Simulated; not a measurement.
LaSi₂Ru₂, a known structure type with other elements, at an estimated volume

```yaml
crystal:
  lattice:
    - [0.00000, 4.23515, 0.00000]
    - [4.23515, 0.00000, 0.00000]
    - [2.11758, 2.11758, -4.92155]
  atoms:
    - { symbol: Ru, position: [0.75000, 0.25000, 0.50000] }
    - { symbol: Ru, position: [0.25000, 0.75000, 0.50000] }
    - { symbol: Si, position: [0.37500, 0.37500, 0.25000] }
    - { symbol: Si, position: [0.62500, 0.62500, 0.75000] }
    - { symbol: La, position: [0.00000, 0.00000, 0.00000] }
```

Level: PBE, no spin polarisation; 420 eV; 9×9×9 Γ-centred mesh; fermi-dirac occupations (width 0.0138 eV); the program, fixed geometry.

Problem. Which element gives electrons and which takes them?

Solution. Bader charges in e: La +1.48, Si +0.02, Ru -0.76. In the mean La gives up most and Ru takes most.

Problem. Is the cell too large or too small?

Solution. The pressure is -1.1 GPa (compression positive), so with the atoms held at these fractions the cell would first shrink; the forces are large, so a full relaxation may end otherwise. The principal stresses -1.7, -1.7, 0.1 GPa differ, so its shape would change too.

Problem. Metal or insulator?

Solution. It is a metal, with about 3.5 states/eV a cell as the mean within 0.25 eV of the Fermi level, mostly Ru d (49 %), La d (20 %) and Si p (18 %).

Problem. Where is the largest force?

Solution. The largest is on Si4 (and as large on other atoms): 1.61 eV/Å, components (0.00, 0.00, 1.61). It makes 60° with the line to a nearest neighbour, Ru1 at 2.45 Å.

Problem. What is the formation energy?

Solution. -0.83 eV an atom against the elements' usual phases (free molecules for gases, crystals otherwise, with no correction for O₂ or N₂), so it is bound against them; other compounds may still compete. Relaxing would lower it.

Origin: a known structure type with other elements, at an estimated volume, so it need not be a known compound. Caveats: atoms or cell far from equilibrium; f levels without a U or exact exchange are poorly placed.

Time and hardware: the run behind this (5 atoms in its input) took 51 s of wall time on one thread (processor not recorded). The program was a development build.
